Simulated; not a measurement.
Structure search: one YAl2N3 candidate

These are results of DFT PBE, scalar-relativistic, plane waves, PAW, not measurements. Cutoff 420 eV, Gaussian smearing, Γ-centred meshes. Cell and atoms relax first on a coarse mesh, the cell is then made exact in the group found at 0.06 to 0.08 Å, and last on a converged mesh; the steps can't lower the symmetry of their start. No spin polarisation.

The guess for YAl2N3 was proposed by analogy with related compounds (Imm2, No. 44). Its size is a guess.

```cif
data_structure
_symmetry_space_group_name_H-M 'P 1'
_symmetry_Int_Tables_number 1
_cell_length_a 5.7557
_cell_length_b 5.7557
_cell_length_c 5.7557
_cell_angle_alpha 146.475
_cell_angle_beta 59.984
_cell_angle_gamma 131.805
_cell_volume 77.79
loop_
_atom_site_label
_atom_site_type_symbol
_atom_site_fract_x
_atom_site_fract_y
_atom_site_fract_z
_atom_site_occupancy
Y1 Y 0.00000 0.00000 0.00000 1
Al1 Al 0.33330 0.00000 0.33330 1
Al2 Al 0.66670 0.00000 0.66670 1
N1 N 0.25000 0.75000 0.50000 1
N2 N 0.58330 0.75000 0.83330 1
N3 N 0.91670 0.75000 0.16670 1
```

The zero of energy is the elements' standard structures at the same level (N₂ as a molecule); no fitted shifts are applied.

**Question.** Where does the relaxation end?

**Answer.** The symmetry stays Imm2 (No. 44). The volume per atom shrinks by 1.2 %, from 13.0 to 12.8 Å³. The shortest distance goes from 2.03 Å (Al–N and Y–N) to 1.90 Å (Al–N). Conventional cell: a = 3.298 Å, b = 10.120 Å, c = 4.604 Å. Y is surrounded by 4 N at 2.23–2.29 Å, 2 Y at 3.30 Å and 10 Al at 3.31–3.33 Å; Al has 4 N at 1.90–1.95 Å, 6 Al at 3.23–3.30 Å and 5 Y at 3.31–3.33 Å; around N on a site of symmetry mm2 lie 2 Al at 1.93 Å and 2 Y at 2.23 Å; N on a site of symmetry m has 3 Al at 1.90–1.95 Å and 1 Y at 2.29 Å.

```
Y Al N
1.0
    -1.64900    5.06021    2.30210
     1.64900   -5.06021    2.30210
     1.64900    5.06021   -2.30210
Y Al N
1 2 3
Direct
  0.99625 0.99625 0.00000
  0.32404 0.99703 0.32701
  0.67002 0.99703 0.67299
  0.32109 0.82109 0.50000
  0.53077 0.71930 0.81147
  0.90783 0.71930 0.18853
```

**Question.** How does it come out in energy, and is it a metal?

**Answer.**

| Property | Result |
| --- | --- |
| Formation energy | −1.263 eV/atom |
| Gap on the 10×10×10 mesh of the 6-atom cell | 1.87 eV |

The last run used Gaussian smearing of 0.02 eV. Kohn–Sham gaps at this level usually fall short of measured ones. Symmetry constrained the relaxation, so the result can be a saddle point. Another cell of the same search, in Cmc2_1, lies 124 meV/atom lower, so this cell isn't the stable form at this level.

Cost: 3 of the runs behind this (PBE cell relaxation; inputs of 6 to 12 atoms) needed 23 s to 3.5 min of wall time each, on one thread of Arm Neoverse V2. Launch command: `dft run input.yaml --threads 1 --pin off --max-ram 2560MiB --backend cpu --events-out ev --progress --plain --runs-dir out`. The hosts were shared, so the times are rough. The program was a development build.
